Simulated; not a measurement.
**NbH: from a trial structure to a relaxed crystal**

The calculation used DFT PBE, scalar-relativistic, plane waves, PAW. Cutoff 420 eV, Γ-centred k mesh, Gaussian smearing, no spin polarisation in the final step.

The start puts NbH on the caesium chloride structure type (Pm-3m, No. 221), with Nb in place of Cs, H in place of Cl, at a guessed volume.

```xyz
2
Lattice="2.7816 0.0000 0.0000 0.0000 2.7816 0.0000 0.0000 0.0000 2.7816" Properties=species:S:1:pos:R:3 pbc="T T T"
Nb    0.0000    0.0000    0.0000
H     1.3908    1.3908    1.3908
```

Cell and atoms relax at zero pressure; the relaxation can't lower the symmetry of the start.

The zero of energy is the elements' standard structures at the same level (H₂ as a molecule); no fitted shifts are applied.

Task: What does it relax into?

Result: It keeps Pm-3m (No. 221). The result has the caesium chloride structure. Conventional cell: a = 2.764 Å. Nb is coordinated by 8 H at 2.39 Å and 6 Nb at 2.76 Å; H has 8 Nb at 2.39 Å and 6 H at 2.76 Å.

```xyz
2
Lattice="2.7644 0.0000 0.0000 0.0000 2.7644 0.0000 0.0000 0.0000 2.7644" Properties=species:S:1:pos:R:3 pbc="T T T"
Nb    0.0000    0.0000    0.0000
H     1.3822    1.3822    1.3822
```

Task: What are its volume, energy, density and gap?

Result: The volume per atom is 10.56 Å³ and the density is 7.38 g/cm³. The energy over the elements is 0.46 eV/atom and the gap on the 20×20×20 mesh is 0 eV (a metal).

The final run used a 20×20×20 mesh on its 2-atom cell and 0.10 eV smearing. For metals, differences of a few meV/atom aren't resolved. A later test with randomly moved atoms lowered the energy by 686 meV/atom on a coarse mesh, so it isn't stable against such moves and is likely a saddle point held by symmetry.

Cost: 7 of the runs behind this took 0.24 s to 4 min of wall time each (median 4.8 s), on one thread of AMD EPYC 9R45 (Zen 5) or Intel Xeon 6975P-C (Granite Rapids), where recorded. Among them: PBE single point (2 runs), 0.24 to 2 s each; PBE cell relaxation (3 runs), 6.9 s to 4 min each. Launch command of the longest: `dft run input.yaml --threads 1 --pin off --max-ram 2560MiB --backend cpu --events-out ev --progress --plain --runs-dir out`. This isn't a like-for-like benchmark. Some hosts were shared, so the times are rough. The program was a development build.
